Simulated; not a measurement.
**Notes on LaAs**

```yaml
crystal:
  lattice:
    - [0.00000, 3.04473, 3.04473]
    - [3.04473, 0.00000, 3.04473]
    - [3.04473, 3.04473, 0.00000]
  atoms:
    - { symbol: La, position: [0.00000, 0.00000, 0.00000] }
    - { symbol: As, position: [0.50000, 0.50000, 0.50000] }
```

Single point with PBE, no spin polarisation. Cutoff 420 eV, PAW datasets, 10×10×10 Γ-centred k mesh, fermi-dirac filling (width 0.1 eV).

Problem. Give the Bader charges.

Solution. Bader charges in e: La +1.54, As -1.54. In the mean La gives up most and As takes most.

Problem. What does the stress say?

Solution. The pressure is 3.7 GPa (compression positive), so with the atoms held at these fractions the cell would first expand.

Problem. Describe some of the short contacts.

Solution. La–As at 3.04 Å: least valence density 0.23 e/Å³ and ELF 0.26 there. These are pseudo-fields; inside the PAW spheres they differ from the all-electron ones.

Problem. Is there a gap?

Solution. It is a metal, with about 0.12 states/eV a cell as the mean within 0.25 eV of the Fermi level, mostly As p (50 %), La d (33 %) and La f (14 %).

Origin: a known structure type with other elements, at an estimated volume, so it need not be a known compound. Caveats: f levels without a U or exact exchange are poorly placed.

Run time: the run behind this (2 atoms in its input) took 8.1 s of wall time on one thread (processor not recorded). The program was a development build.
